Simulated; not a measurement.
# Is this ScGa2N3 structure a true minimum?

The cell was found from a structure generator's guess, not taken from experiment.

All numbers below come from DFT PBE, scalar-relativistic, plane waves, PAW. Settings: cutoff 420 eV, Γ-centred mesh 12×12×12 on the computed 6-atom cell, Gaussian smearing of 0.02 eV; no spin polarisation.

The cell below (6 atoms, space group I-4m2 (No. 119)) is relaxed within its symmetry.

```yaml
crystal:
  lattice:
    - [-1.65011, 1.65011, 6.99614]
    - [1.65011, -1.65011, 6.99614]
    - [1.65011, 1.65011, -6.99614]
  atoms:
    - { symbol: Sc, position: [0.50000, 0.50000, 0.00000] }
    - { symbol: Ga, position: [0.82940, 0.82940, 0.00000] }
    - { symbol: Ga, position: [0.17060, 0.17060, 0.00000] }
    - { symbol: N, position: [0.40928, 0.90928, 0.50000] }
    - { symbol: N, position: [0.09072, 0.59072, 0.50000] }
    - { symbol: N, position: [0.75000, 0.25000, 0.50000] }
```

For the test a repeat of it with 12 atoms (edges 4.67, 4.67, 7.38 Å) was strained at random (σ = 1.5 % a component), the atoms were moved at random (σ = 0.05 Å), and all was relaxed again on a coarse 4×4×4 mesh (in the run’s order of axes) with 0.10 eV smearing, with no symmetry imposed.

Q: What happens?

A: It returns, within 1 meV/atom of the unmoved cell on that mesh and with the same symmetry when read at 0.1 Å (Cm at 0.01 Å, so small strains and shifts remain). No instability shows in this cell; modes of other wave vectors, which need another repeat, aren't tested.

Wall time of the runs, where recorded: PBE single point (12 atoms), 29 s; PBE cell relaxation (2 runs, 6 to 12 atoms), 4.7 to 5.3 min each. They ran on one thread of Intel Xeon at 2.5 GHz (Skylake/Cascade Lake). Launch command: `dft run input.yaml --threads 1 --pin off --max-ram 2560MiB --backend cpu --events-out ev --progress --plain --runs-dir out`. Each time covers all that its run computed. The hosts were shared with other jobs. The program was a development build.
